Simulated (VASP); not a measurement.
# InSe: self-consistent run

InSe, R3m (no. 160), 4 atoms in the cell. PBE; PAW potentials In_d, Se (PBE set).

The cell is changed on purpose: last atom moved by 0.08 Å along z, cell strained by +1.5% along z.

What the run is for: forces.

## Input

INCAR:
```
ADDGRID = F
ALGO = Normal
EDIFF = 1E-8
EFERMI = MIDGAP
ENCUT = 620
GGA = PE
GGA_COMPAT = F
ISIF = 2
ISMEAR = 0
KPAR = 2
LASPH = T
LCHARG = F
LREAL = F
LWAVE = F
NBANDS = 43
NELM = 120
PREC = Accurate
SIGMA = 0.03
```

KPOINTS:
```
Automatic mesh
0
Gamma
  13 13 13
  0 0 0
```

POSCAR:
```
InSe
1.0
    2.0000000000      1.1547005384      8.5666000000
   -2.0000000000      1.1547005384      8.5666000000
    0.0000000000     -2.3094010768      8.5666000000
In Se
2 2
Direct
    0.8886000000      0.8886000000      0.8886000000
    0.0000000000      0.0000000000      0.0000000000
    0.1719000000      0.1719000000      0.1719000000
    0.3866595600      0.3866595600      0.3866595600
```

Commands:
```
cat potpaw_PBE.64/In_d/POTCAR potpaw_PBE.64/Se/POTCAR > POTCAR
mpirun -np 2 vasp_std > vasp.out
```

## Result

- Pressure (GPa): 1.26
- Gap on the mesh (eV): 0.587
- Fermi level (eV): 4.110

Levels at the zone centre (eV from the valence top there):

| 1 | 2 | 3 |
|---|---|---|
| 0.000 | 0.000 | 2.709 |

The largest force is 0.424 eV/A.

VASP 6.6.1 took 3293 s on 2 cores (Intel Xeon Platinum 8259CL @ 2.50GHz (Skylake/Cascade Lake)), a shared host.
